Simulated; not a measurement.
## Stability test of a BaRuO₃ cell

Theory: DFT r2SCAN, scalar-relativistic, plane waves, PAW. Cutoff 500 eV; k points 10×10×10 on the computed 5-atom cell (Γ-centred); Gaussian smearing, width 0.10 eV; collinear spin from starting moments 0 1.46 0.2 0.2 0.2 μB.

The cell below (5 atoms, Pm-3m (No. 221)) is relaxed within its symmetry. It is a trial structure, and others of BaRuO₃ can lie lower.

```xyz
5
Lattice="4.0202 0.0000 0.0000 0.0000 4.0202 0.0000 0.0000 0.0000 4.0202" Properties=species:S:1:pos:R:3 pbc="T T T"
Ba    0.0000    0.0000    0.0000
Ru    2.0101    2.0101    2.0101
O     0.0000    2.0101    2.0101
O     2.0101    0.0000    2.0101
O     2.0101    2.0101    0.0000
```

For the test it was strained at random by about 1.5 %, the atoms were moved at random (σ = 0.05 Å), and all was relaxed without symmetry on a coarse k mesh of 6×6×6 with 0.1 eV smearing. The unmoved cell, run with the same settings, is the reference; its energy there differs by 2 meV/atom from that of the cell above, which cancels only where start and end are alike, and differences of a few meV/atom aren't resolved.

The magnetic state reached may not be the lowest.

(1) What happens?

Answers

(1) It returns to Pm-3m (No. 221) at a loose tolerance of 0.1 Å, within 1 meV/atom of the reference and with the volume changed by +0.5 %. No instability shows in this cell, though one random start can't exclude a very soft mode.

Symmetry holds off the tilts and polar distortions that many cubic perovskites undergo.

Cost: 3 runs of about 15 core-minutes in all, on Arm Neoverse V2 (shared hosts).